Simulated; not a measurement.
Input

```yaml
crystal:
  lattice:
    - [0.0, 2.8673669647, 2.8673669647]
    - [2.8673669647, 0.0, 2.8673669647]
    - [2.8673669647, 2.8673669647, 0.0]
  atoms:
    - { symbol: Pd, position: [0.125, 0.125, 0.125], spin: -0.52, spin_axis: [0, 0, 1] }
    - { symbol: Pd, position: [0.875, 0.875, 0.875], spin: -0.52, spin_axis: [0, 0, 1] }
hamiltonian:
  xc: r2scan
  pseudopotentials:
    kind: paw_fr
    paw:
      Pd: "pseudopotentials/Pd.paw"
basis:
  ecutwfc: 500
  fft_grid_basis: typed
kpoints:
  mp_grid: { grid: [10, 10, 10], shift: [0, 0, 0] }
magnetization:
  noncollinear: true
  spin_orbit: true
scf:
  occupations: { method: fermi_dirac, width: 0.05 }
```

Output

```
Engine: dft, x86_64-unknown-linux-gnu
Pseudopotentials: kind: paw_fr
Pseudopotential: Pd, paw_fr, valence charge 18, recommended cutoff 500 eV (meta_gga) 
Functional definition: r2SCAN
  parameter k0 = 0.174
  parameter k1 = 0.065
  parameter a1 = 4.9479
  exchange = r2scan_x(k0 = k0, k1 = k1, a1 = a1)
  correlation = r2scan_c
Crystal: 2 atoms, lattice volume = 47.150 Å³
Basis set: ecut = 500 eV, 1243 PW (Γ), exchange–correlation on 120×120×120 points (64 copies of the dense FFT grid, shifted against one another)
Bands: 44, of which v1, the nominal top of the filled ones, is band 36 counted from 1 (35 counted from 0)
Symmetry: 8 space group operations + 8 with time reversal
Magnetic group: BNS 141.557 (UNI 1217), of the structure as read, at distance tolerance 3.6e-5 Å
k-points: 102 of 1000 (time reversal used)
Projection manifold: j_resolved (fully-relativistic pseudo-atomic orbitals)
Non-local potential: Pd, projectors of the file, l = 0: 2, l = 1: 4, l = 2: 4, l = 3: 2
PAW form: soft (Blöchl's): semilocal exchange-correlation on the pseudo side does not see the compensation charge
PAW frozen core: Pd, regenerated for the run's functional (the file was generated under x = pbe(κ = 0.804, μ = 0.2195149727645171), c = pbe(β = 0.06672455060314922))
PAW one-centre angular grid: Pd, 590 points (default); XC on 224 Gauss nodes
Initial density: superposition of atomic densities (chi_scale 0.1, normalization cell)
Starting moments: Σ|m| = 1.04 μB on 2 of 2 sites
Initial wavefunctions: pseudopotential atomic-orbital guess
Functional: x = r2scan, c = r2scan; τ floored in thin density (d = 2e-4 eV/Å³)
SCF iter   1: F=—  HF=-13956.002678 eV  |F-HF|=—  |Δ(HF+E_count)|=         —  Δρ=1.10e-1  dr2=7.07e0  dr2_τ=3.90e-2  dr2_m=1.42e-2  ethr=3.10e-3  |M|=1.20e0 ∫|m|=1.21e0 μB  |m|>n=0.0e0 m-floor=0.0e0 τ_xc=0.0e0  β_m=1.00  ⟨swp⟩=9.4  Hψ=23451  notcnv=0  defer=30
SCF iter   2: F=—  HF=-13954.875453 eV  |F-HF|=—  |Δ(HF+E_count)|=    1.13e0  Δρ=5.57e-2  dr2=1.98e0  dr2_τ=1.92e-2  dr2_m=3.53e-3  ethr=3.10e-3  |M|=1.26e0 ∫|m|=1.30e0 μB  |m|>n=0.0e0 m-floor=0.0e0 τ_xc=2.2e-4  β_m=1.00  ⟨swp⟩=2.3  Hψ=8300  notcnv=0  defer=188  κ⁻¹=1.0e0(r=1)
SCF iter   3: F=—  HF=-13954.532627 eV  |F-HF|=—  |Δ(HF+E_count)|=   3.43e-1  Δρ=1.81e-2  dr2=8.43e-2  dr2_τ=1.02e-2  dr2_m=7.99e-3  ethr=3.10e-3  |M|=1.07e0 ∫|m|=1.15e0 μB  |m|>n=0.0e0 m-floor=0.0e0 τ_xc=4.4e-4  β_m=1.00  ⟨swp⟩=2.4  Hψ=7294  notcnv=0  defer=182  κ⁻¹=3.5e-3(r=2)
SCF iter   4: F=—  HF=-13954.577255 eV  |F-HF|=—  |Δ(HF+E_count)|=   4.46e-2  Δρ=2.44e-3  dr2=1.22e-3  dr2_τ=3.02e-4  dr2_m=6.07e-4  ethr=2.34e-4  |M|=1.02e0 ∫|m|=1.11e0 μB  |m|>n=0.0e0 m-floor=0.0e0 τ_xc=5.8e-4  β_m=1.00  ⟨swp⟩=2.1  Hψ=9022  notcnv=0  defer=222  κ⁻¹=2.4e-5(r=3)
SCF iter   5: F=—  HF=-13954.577993 eV  |F-HF|=—  |Δ(HF+E_count)|=   7.37e-4  Δρ=2.28e-3  dr2=1.02e-3  dr2_τ=3.86e-5  dr2_m=5.02e-5  ethr=3.40e-6  |M|=1.01e0 ∫|m|=1.10e0 μB  |m|>n=0.0e0 m-floor=0.0e0 τ_xc=7.9e-4  β_m=1.20  ⟨swp⟩=1.3  Hψ=4422  notcnv=0  defer=218
Mixer restart at iter 5: flushing history
spin-set hold released at iteration 5 (site moments contracting): the magnetisation degrees of freedom join the quasi-Newton model from the next iteration; the mixer history was flushed
SCF iter   6: F=—  HF=-13954.578895 eV  |F-HF|=—  |Δ(HF+E_count)|=   9.02e-4  Δρ=1.62e-3  dr2=5.16e-4  dr2_τ=2.20e-5  dr2_m=1.10e-5  ethr=2.83e-6  |M|=9.98e-1 ∫|m|=1.09e0 μB  |m|>n=0.0e0 m-floor=0.0e0 τ_xc=9.7e-4  β_m=1.20  ⟨swp⟩=2.0  Hψ=6337  notcnv=0  defer=218  κ⁻¹=1.0e0(r=1)
SCF iter   7: F=—  HF=-13954.579582 eV  |F-HF|=—  |Δ(HF+E_count)|=   6.88e-4  Δρ=9.36e-4  dr2=1.60e-4  dr2_τ=8.27e-6  dr2_m=1.16e-6  ethr=1.43e-6  |M|=9.96e-1 ∫|m|=1.08e0 μB  |m|>n=0.0e0 m-floor=0.0e0 τ_xc=1.2e-3  β_m=1.20  ⟨swp⟩=2.1  Hψ=6132  notcnv=0  defer=217  κ⁻¹=4.6e-1(r=2)
SCF iter   8: F=—  HF=-13954.579942 eV  |F-HF|=—  |Δ(HF+E_count)|=   3.59e-4  Δρ=1.68e-4  dr2=4.29e-6  dr2_τ=3.02e-7  dr2_m=7.53e-8  ethr=4.45e-7  |M|=9.94e-1 ∫|m|=1.08e0 μB  |m|>n=0.0e0 m-floor=0.0e0 τ_xc=1.4e-3  β_m=1.20  ⟨swp⟩=2.0  Hψ=8018  notcnv=0  defer=218  κ⁻¹=3.6e-2(r=3)
SCF iter   9: F=—  HF=-13954.579953 eV  |F-HF|=—  |Δ(HF+E_count)|=   1.15e-5  Δρ=7.66e-5  dr2=1.17e-6  dr2_τ=2.54e-8  dr2_m=2.60e-9  ethr=1.19e-8  |M|=9.94e-1 ∫|m|=1.08e0 μB  |m|>n=0.0e0 m-floor=0.0e0 τ_xc=1.5e-3  β_m=1.20  ⟨swp⟩=3.1  Hψ=9375  notcnv=0  defer=217  κ⁻¹=1.2e-3(r=4)
SCF iter  10: F=—  HF=-13954.579957 eV  |F-HF|=—  |Δ(HF+E_count)|=   3.66e-6  Δρ=2.04e-5  dr2=5.87e-8  dr2_τ=2.57e-9  dr2_m=1.57e-8  ethr=2.78e-10  |M|=9.94e-1 ∫|m|=1.08e0 μB  |m|>n=0.0e0 m-floor=0.0e0 τ_xc=1.5e-3  β_m=1.20  ⟨swp⟩=2.0  Hψ=12951  notcnv=0  κ⁻¹=2.4e-4(r=5)
SCF iter  11: F=-13954.579957 eV  HF=-13954.579957 eV  |F-HF|=1.54e-7  |Δ(HF+E_count)|=   4.73e-7  Δρ=5.03e-6  dr2=3.14e-9  dr2_τ=2.51e-10  dr2_m=8.21e-10  ethr=1.63e-10  |M|=9.94e-1 ∫|m|=1.08e0 μB  |m|>n=0.0e0 m-floor=0.0e0 τ_xc=1.5e-3  ⟨swp⟩=3.0  Hψ=9420  notcnv=0
SCF 1 converged in 11 iterations: F = -13954.579957 eV  dr2 = 3.14e-9
SCF converged after 11 iterations
Stability not checked: this state was not tested for a lower state beside it, because the mixer in use, unlike msr1, does not test its closes by its own steps (another_mixer; see scf.mixing.algorithm and scf.lower_state_search)
Magnetization: |M| = 0.9938 μB,  M = (-0.0000, -0.0000, -0.9938) μB
Absolute magnetization: 1.0807 μB (∫|m|, with the PAW one-centre terms)
  site 0: m = (-0.0000, -0.0000, -0.4994) μB, |m| = 0.4994 μB  (R = 1.02 Å)
  site 1: m = (-0.0000, +0.0000, -0.4994) μB, |m| = 0.4994 μB  (R = 1.02 Å)
Free energy (F): -13954.579957 eV
Harris-Foulkes:  -13954.579957 eV  (|F-HF|=1.54e-7)
Internal energy: -13954.548250 eV  (E = F + TS)
E sigma→0 (E₀):  -13954.564104 eV
Entropy (-TS):   -0.031708 eV (-15.854 meV/atom)
Fermi energy:    10.540935 eV
--- Per-component energies (eV) ---
  E_band       = -634.657796
  E_kinetic    = 1030.588163
  E_local      = -5402.093881  (includes V_loc(G=0)·N_el)
  E_nonlocal   = 434.693850
  E_hartree    = 2213.130605
  E_xc         = -317.642527
  E_vxc        = -461.188128  (∫ρ·V_xc dr)
  E_paw        = -7529.897567  (= ΣΔE_a)
  E_vpaw       = -697.294941  (= ΣTr[D̂ρ^β])
  E_aug_tail   = 0.000225  (compensation charges beyond the density's cutoff)
  E_vtau       = 34.373180  (kinetic-family band-sum trace: ∫τ·v_τ [+ j·A + Jᵃ·Aᵃ] dr)
  E_ewald      = -4382.422360
  E_core_change = -0.904756  (= ΣΔE_core)
  E_smearing   = -0.031708  (= −TS)
  E_closure    = 0.000000  (closes the sum)
  Σ components = -13954.579957   (vs F -13954.579957, Δ=0.00e0)
```

Launched by

```sh
dft run input.yaml --threads 1 --pin off --max-ram 3584MiB --backend cpu --events-out ev --progress --plain --runs-dir out
```

On 1 thread of Intel(R) Xeon(R) Platinum 8259CL CPU @ 2.50GHz (Skylake/Cascade Lake) (shared host) this took about 160 s of wall time and 150 s of CPU time.
